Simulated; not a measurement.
## O-17 NMR of the central transition in AlHO₂

Cell: a structure deposited in the COD whose atoms were relaxed with PBE, the cell held.

Space group Pnma (No. 62); a = 9.4253, b = 2.8452, c = 4.4007 Å.

| site | Wyckoff | site symmetry | x | y | z |
| --- | --- | --- | --- | --- | --- |
| Al | 4c | .m. | 0.8570 | 0.7500 | 0.0506 |
| H | 4c | .m. | 0.0927 | 0.7500 | 0.4124 |
| O9 | 4c | .m. | 0.1965 | 0.7500 | 0.7009 |
| O13 | 4c | .m. | 0.0553 | 0.7500 | 0.1963 |

One atom of each set is listed.

All values are calculated (DFT, r2SCAN, plane waves and PAW, scalar-relativistic, 500 eV cutoff, Γ-centred 3×7×5 k-points, Fermi–Dirac smearing 0.02 eV), not measured.

O-17 has I = 5/2 and Q = -25.58 mb (Pyykkö 2018); at 14.1 T its Larmor frequency is ν₀ = 81.4 MHz. Only the quadrupole interaction is simulated: positions count from each site's isotropic chemical shift, and J coupling is left out, as are shift anisotropy and dipolar coupling, which fast spinning averages.

Problem. Give C_Q, η, the quadrupolar product P_Q = |C_Q|(1 + η²/3)^½, the second-order isotropic shift and the breadth of the pattern (fast magic-angle spinning) for each O site.

Solution. 

```tsv
site	first shell	C_Q (MHz)	η	P_Q (MHz)	δ_QIS (ppm)	breadth (kHz)
O9	3 Al at 1.86–1.87 Å; also 3 H at 1.60–2.61 Å	1.76	0.51	1.84	-3.05	0.577
O13	1 H at 1.01 Å, 3 Al at 1.97–1.98 Å; also 1 Al at 3.05 Å	-5.03	0.12	5.05	-23.1	4.16
```

δ_QIS = −(ν_Q²/30ν₀²)[I(I+1) − 3/4](1 + η²/3) × 10⁶ ppm with ν_Q = 3|C_Q|/[2I(2I−1)]; it falls as 1/B₀² in ppm, and the breadth as 1/B₀ in kHz.

At O9 V_zz stands upright on the plane through its three neighbours (within 5°). At O13 V_zz points along its shortest bond, to H (within 4°).

The largest force is 0.4 eV/Å, so the atoms aren't at the calculated equilibrium and relaxing them would move these values.

The run took 33 s of wall time (33 s of CPU time) and 0.68 GiB at its peak, on 1 thread of Arm Neoverse V1 (aarch64; 8 cores open to the job, memory cap 2.5 GiB, no GPU), a shared host with a load of 0.4 a core.
